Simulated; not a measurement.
**CaGaSiH: a short molecular-dynamics run**

What does CaGaSiH do over 60 steps of 0.5 fs under a Langevin thermostat and barostat at 1200 K and 1 GPa? The cell is a randomly packed cell of 4 atoms, taken as it stands, without a relaxation.

Method: DFT PBE, plane waves, PAW, scalar-relativistic, no spin polarisation.

### 1 The starting structure

The cell holds 4 atoms (CaGaHSi): a = 4.350 Å, b = 4.257 Å, c = 4.935 Å, α = 86.39°, β = 72.59°, γ = 64.40°.

Structure file:

```
Ga H Si Ca
1.0
     4.27098    0.63132    0.53360
     1.28552    4.05712   -0.09187
     0.87393    0.15918    4.85460
Ga H Si Ca
1 1 1 1
Direct
  0.87965 0.98706 0.75292
  0.52686 0.09046 0.16528
  0.44719 0.69032 0.91649
  0.89058 0.50728 0.30500
```

### 2 Dynamics

input.yaml reads:

```yaml
crystal:
  lattice:
    - [4.270982, 0.631317, 0.533595]
    - [1.285523, 4.05712, -0.091866]
    - [0.873927, 0.15918, 4.854601]
  atoms:
    - { symbol: Ga, position: [0.879649, 0.987064, 0.75292] }
    - { symbol: H, position: [0.526864, 0.090462, 0.165278] }
    - { symbol: Si, position: [0.447186, 0.690324, 0.916486] }
    - { symbol: Ca, position: [0.890577, 0.507276, 0.305003] }
kpoints:
  mp_grid: { grid: [4, 4, 3] }
magnetization:
  spin_polarized: false
scf:
  occupations: { method: fermi_dirac, width: 0.1 }
hamiltonian:
  pseudopotentials: { kind: paw }
  xc: pbe
basis:
  ecutwfc: 420
md:
  timestep: 0.5
  n_steps: 60
  ensemble: npt_langevin
  temperature: 1200.0
  initial_velocities: maxwell_boltzmann
  seed: 668996
  pressure: 1.0
```

The run is started by

```bash
$ dft run input.yaml --threads 2 --pin off --max-ram 2560MiB --backend cpu --events-out ev --progress --plain --runs-dir out
```

The log of the run, shortened:

```text
Warning: md: disabling space-group detection — thermal motion breaks the input geometry's symmetry, so no spatial operation reduces the k-mesh or symmetrises the density; time reversal is kept, so that k and −k are solved as one point where they differ and the mesh holds both, and exact [...]
Warning: RAYON_NUM_THREADS=2 ignored (pool sized by the plan → 2); use --threads N
[...]
Pseudopotentials: kind: paw
Pseudopotential: Ga, paw, valence charge 13, recommended cutoff 420 eV (normal), Ga.paw
Pseudopotential: H, paw, valence charge 1, recommended cutoff 420 eV (normal), H.paw
Pseudopotential: Si, paw, valence charge 4, recommended cutoff 420 eV (normal), Si.paw
Pseudopotential: Ca, paw, valence charge 10, recommended cutoff 420 eV (normal), Ca.paw
Functional definition: PBE
[...]
Crystal: 4 atoms, lattice volume = 78.409 Å³
Basis set: ecut = 420 eV (smoothed over ±3.0 %; plane waves to 437.0 eV, density to 1747.9 eV), 1643 PW (Γ), exchange–correlation on 60×60×72 points (8 copies of the dense FFT grid, shifted against one another)
Bands: 18, of which v1, the nominal top of the filled ones, is band 14 counted from 1 (13 counted from 0)
Symmetry: 1 space group operations
k-points: 26 of 48 (time reversal used)
[...]
SCF iter   1: F=—  HF=-6251.525793 eV  |F-HF|=—  |Δ(HF+E_count)|=         —  Δρ=2.61e-3  dr2=7.79e-3  ethr=1.77e-3  ⟨swp⟩=7.5  Hψ=2857  notcnv=0
[...]
md step     0: t =     0.00 fs  T =   900.0 K  F+E_penalty+E_count = -6251.52486457 eV  E_kin = 0.465336 eV  conserved = -6251.02119673 eV  P_inst = -1.3887 GPa  V = 78.4091 Å³  selection 1  (9 SCF iters)
[...]
md step     4: t =     2.00 fs  T =   886.2 K  F+E_penalty+E_count = -6251.50897608 eV  E_kin = 0.458204 eV  conserved = -6251.02118723 eV  P_inst = -1.5338 GPa  V = 78.4162 Å³  selection 1  (7 SCF iters)
[...]
md step     8: t =     4.00 fs  T =  1086.7 K  F+E_penalty+E_count = -6251.48911794 eV  E_kin = 0.561862 eV  conserved = -6251.02119510 eV  P_inst = -1.4557 GPa  V = 78.4050 Å³  selection 1  (5 SCF iters)
[...]
md step    12: t =     6.00 fs  T =  1003.2 K  F+E_penalty+E_count = -6251.47164507 eV  E_kin = 0.518698 eV  conserved = -6251.02118757 eV  P_inst = -1.4841 GPa  V = 78.3548 Å³  selection 1  (5 SCF iters)
[...]
md step    14: t =     7.00 fs  T =   983.7 K  F+E_penalty+E_count = -6251.46112113 eV  E_kin = 0.508633 eV  conserved = -6251.02118590 eV  P_inst = -1.4901 GPa  V = 78.3773 Å³  selection 1  (5 SCF iters)
md step    15: t =     7.50 fs  T =   905.0 K  F+E_penalty+E_count = -6251.45496032 eV  E_kin = 0.467915 eV  conserved = -6251.02118013 eV  P_inst = -1.5496 GPa  V = 78.4080 Å³  selection 1  (5 SCF iters)
```

### 3 The output, continued

The log, continued, shortened:

```text
md step    16: t =     8.00 fs  T =   957.1 K  F+E_penalty+E_count = -6251.44863128 eV  E_kin = 0.494835 eV  conserved = -6251.02118436 eV  P_inst = -1.5189 GPa  V = 78.4439 Å³  selection 1  (4 SCF iters)
[...]
md step    27: t =    13.50 fs  T =   491.8 K  F+E_penalty+E_count = -6251.39338245 eV  E_kin = 0.254302 eV  conserved = -6251.02114088 eV  P_inst = -1.9186 GPa  V = 78.6967 Å³  selection 1  (5 SCF iters)
[...]
md step    38: t =    19.00 fs  T =   386.7 K  F+E_penalty+E_count = -6251.36800888 eV  E_kin = 0.199952 eV  conserved = -6251.02113810 eV  P_inst = -1.9869 GPa  V = 78.6886 Å³  selection 1  (5 SCF iters)
[...]
md step    49: t =    24.50 fs  T =   505.3 K  F+E_penalty+E_count = -6251.38923549 eV  E_kin = 0.261268 eV  conserved = -6251.02113710 eV  P_inst = -1.7083 GPa  V = 78.3389 Å³  selection 1  (4 SCF iters)
[...]
Fermi energy:    6.417928 eV
[...]
--- Forces (eV/Å), atoms counted from 1 ---
  atom   1  Ga    -0.32457148     0.04774969     0.69545303
  atom   2  H      0.18825156    -0.00462364    -0.18279057
  atom   3  Si    -0.40549232     0.18256047    -1.36530718
  atom   4  Ca     0.54181370    -0.22568738     0.85263311
[...]
--- Stress (GPa, compression-positive) ---
       -3.279460       3.022500       2.998738
        3.022500      -1.874594      -2.852587
        2.998737      -2.852587       0.280233
  P = ⅓ Tr σ = -1.6246 GPa (-16.246 kbar)
--- MD trajectory: 60 steps, t = 0.0 → 30.0 fs ---
  final state: T = 577.5 K   F+E_penalty+E_count = -6251.45625402 eV   E_kin = 0.298612 eV
  conserved energy: peak-to-peak 6.422e-5 eV (1.605e-5 eV/atom) over 30.0 fs
  cell: V = 77.6636 Å³ at the end; means of 61 rows, the approach among them: V = 78.4492 Å³, P_inst = -1.6780 GPa
  mean static stress (GPa): xx -4.3245  yy -2.1934  zz 0.0878  yz -2.9539  xz 1.9431  xy 3.3125
  the result is of one more SCF, on plane waves selected at the last cell: its energy does not rank with the rows'
```

It took 100 s on 2 threads of Arm Neoverse V2, shared host; peak memory 0.38 GiB.

### 4 The trajectory

The trajectory, every 3 steps (energies from step 0); msd is the mean square displacement from the start, the centre of mass held:

```csv
time (fs),T (K),potential energy change (meV/atom),conserved energy change (meV/atom),volume (Å³/atom),pressure (GPa),msd H (Å²),msd Ca (Å²),msd Si (Å²),msd Ga (Å²)
0.0,900,0.0,0.00,19.60,-1.4,0.000,0.000,0.000,0.000
1.5,839,2.9,0.00,19.60,-1.5,0.003,0.000,0.000,0.000
3.0,1081,6.5,0.00,19.60,-1.4,0.012,0.001,0.001,0.000
4.5,1078,10.0,0.00,19.60,-1.5,0.025,0.003,0.002,0.000
6.0,1003,13.3,0.00,19.59,-1.5,0.037,0.005,0.003,0.000
7.5,905,17.5,0.00,19.60,-1.5,0.048,0.008,0.005,0.001
9.0,884,22.1,0.01,19.63,-1.6,0.061,0.011,0.007,0.001
10.5,851,26.4,0.01,19.65,-1.6,0.076,0.015,0.009,0.001
12.0,610,30.3,0.01,19.66,-1.8,0.094,0.019,0.010,0.002
13.5,492,32.9,0.01,19.67,-1.9,0.111,0.023,0.011,0.002
15.0,506,35.2,0.01,19.69,-1.9,0.130,0.027,0.013,0.002
16.5,437,37.2,0.02,19.70,-2.0,0.151,0.030,0.014,0.003
18.0,461,38.8,0.01,19.68,-2.0,0.175,0.034,0.015,0.003
19.5,431,39.1,0.01,19.66,-1.9,0.188,0.038,0.016,0.004
21.0,484,38.0,0.01,19.64,-1.9,0.189,0.041,0.017,0.004
22.5,421,36.7,0.02,19.62,-1.9,0.192,0.044,0.018,0.004
24.0,511,34.8,0.01,19.59,-1.7,0.194,0.048,0.019,0.005
25.5,485,32.0,0.01,19.56,-1.7,0.187,0.052,0.019,0.006
27.0,488,28.2,0.01,19.53,-1.6,0.181,0.056,0.019,0.006
28.5,517,22.7,0.01,19.47,-1.4,0.180,0.059,0.018,0.007
30.0,578,17.2,0.01,19.42,-1.2,0.176,0.063,0.017,0.008
```

time (fs), T (K) and a bar:
```
      0.0        900 #####################
      1.5        839 ###################
      2.5       1038 ############################
      4.0       1087 ##############################
      5.0       1021 ###########################
      6.5        956 ########################
      8.0        957 ########################
      9.0        884 #####################
     10.5        851 ###################
     11.5        682 ############
     13.0        525 ####
     14.5        506 ###
     15.5        485 ##
     17.0        520 ####
     18.5        440 
     19.5        431 
     21.0        484 ##
     22.0        454 #
     23.5        519 ####
     25.0        482 ##
     26.0        441 
     27.5        518 ####
     28.5        517 ####
     30.0        578 #######
```

### 5 Snapshots as a file

Positions (Å) and forces (eV/Å):

```xyz
4
Lattice="4.271 0.631 0.534 1.286 4.057 -0.092 0.874 0.159 4.855" Properties=species:S:1:pos:R:3:forces:R:3 pbc="T T T" time_fs=4.0 T=1087 dE=0.0357
Ga    5.688    4.688    4.041   -0.251    0.314    0.673
H     2.551    0.708    1.212    0.164   -0.062   -0.366
Si    3.604    3.232    4.661    0.100    0.090   -0.403
Ca    4.721    2.656    1.866   -0.013   -0.343    0.097
4
Lattice="4.271 0.631 0.534 1.286 4.057 -0.092 0.874 0.159 4.855" Properties=species:S:1:pos:R:3:forces:R:3 pbc="T T T" time_fs=7.5 T=905 dE=0.0699
Ga    5.693    4.697    4.048   -0.246    0.254    0.648
H     2.579    0.691    1.280    0.137   -0.003   -0.363
Si    3.613    3.234    4.692    0.046    0.160   -0.650
Ca    4.717    2.643    1.825    0.062   -0.411    0.365
4
Lattice="4.275 0.632 0.534 1.287 4.061 -0.092 0.875 0.159 4.859" Properties=species:S:1:pos:R:3:forces:R:3 pbc="T T T" time_fs=11.0 T=798 dE=0.1109
Ga    5.704    4.708    4.063   -0.283    0.188    0.654
H     2.638    0.729    1.337    0.150    0.034   -0.322
Si    3.622    3.229    4.722   -0.019    0.237   -0.920
Ca    4.708    2.633    1.791    0.152   -0.459    0.587
4
Lattice="4.278 0.632 0.534 1.288 4.063 -0.092 0.875 0.159 4.862" Properties=species:S:1:pos:R:3:forces:R:3 pbc="T T T" time_fs=15.0 T=506 dE=0.1410
Ga    5.706    4.715    4.078   -0.305    0.144    0.653
H     2.684    0.793    1.392    0.188    0.027   -0.269
Si    3.630    3.229    4.744   -0.121    0.286   -1.128
Ca    4.702    2.613    1.764    0.239   -0.457    0.743
4
Lattice="4.276 0.632 0.534 1.287 4.062 -0.092 0.875 0.159 4.860" Properties=species:S:1:pos:R:3:forces:R:3 pbc="T T T" time_fs=19.0 T=387 dE=0.1569
Ga    5.699    4.716    4.089   -0.318    0.106    0.657
H     2.725    0.844    1.436    0.208    0.014   -0.229
Si    3.632    3.226    4.759   -0.236    0.313   -1.277
Ca    4.689    2.586    1.747    0.345   -0.433    0.849
4
Lattice="4.272 0.631 0.534 1.286 4.058 -0.092 0.874 0.159 4.856" Properties=species:S:1:pos:R:3:forces:R:3 pbc="T T T" time_fs=22.5 T=421 dE=0.1468
Ga    5.683    4.715    4.096   -0.304    0.102    0.645
H     2.732    0.875    1.426    0.209   -0.005   -0.217
Si    3.626    3.235    4.766   -0.307    0.284   -1.309
Ca    4.677    2.559    1.741    0.402   -0.381    0.881
4
Lattice="4.267 0.631 0.533 1.284 4.054 -0.092 0.873 0.159 4.851" Properties=species:S:1:pos:R:3:forces:R:3 pbc="T T T" time_fs=26.0 T=441 dE=0.1238
Ga    5.667    4.720    4.100   -0.308    0.081    0.661
H     2.758    0.871    1.390    0.197   -0.010   -0.208
Si    3.616    3.246    4.767   -0.357    0.248   -1.344
Ca    4.663    2.534    1.732    0.468   -0.319    0.891
4
Lattice="4.257 0.629 0.532 1.281 4.044 -0.092 0.871 0.159 4.839" Properties=species:S:1:pos:R:3:forces:R:3 pbc="T T T" time_fs=30.0 T=578 dE=0.0686
Ga    5.644    4.719    4.099   -0.325    0.048    0.695
H     2.800    0.830    1.323    0.188   -0.005   -0.183
Si    3.600    3.247    4.742   -0.405    0.183   -1.365
Ca    4.634    2.501    1.723    0.542   -0.226    0.853
```

### 6 Summary of results

| quantity | value |
| --- | --- |
| length | 60 steps of 0.5 fs |
| temperature, first and last step | 900 and 578 K |
| temperature, second half | mean 475 K, from 387 to 578 K |
| potential energy, second half | +33 meV/atom from the start |
| largest change of the conserved energy | 0.02 meV/atom |
| volume, first and last step | 19.60 and 19.42 Å³/atom |
| mean square displacement, second half | H 0.178, Ca 0.045, Si 0.017, Ga 0.005 Å² |

**Reading.** Against a set 1200 K the second half averages 475 K with a spread of 43 K (in equilibrium 4 atoms would scatter by about 490 K, over a far longer run). The conserved energy strays from its start by at most 0.02 meV/atom, under 0.1 % of the mean kinetic energy, which is good for a step of 0.5 fs. Over the second half H atoms stand 0.4 Å (root mean square) from where they began, and the farthest move is 0.4 Å. The volume changes by -1.0 % from first to last step, and is still moving at the end, so it is no equilibrium value. Averages from a run of 30 fs with 4 atoms are rough. The nuclei move classically, without zero-point motion, which matters most for hydrogen.
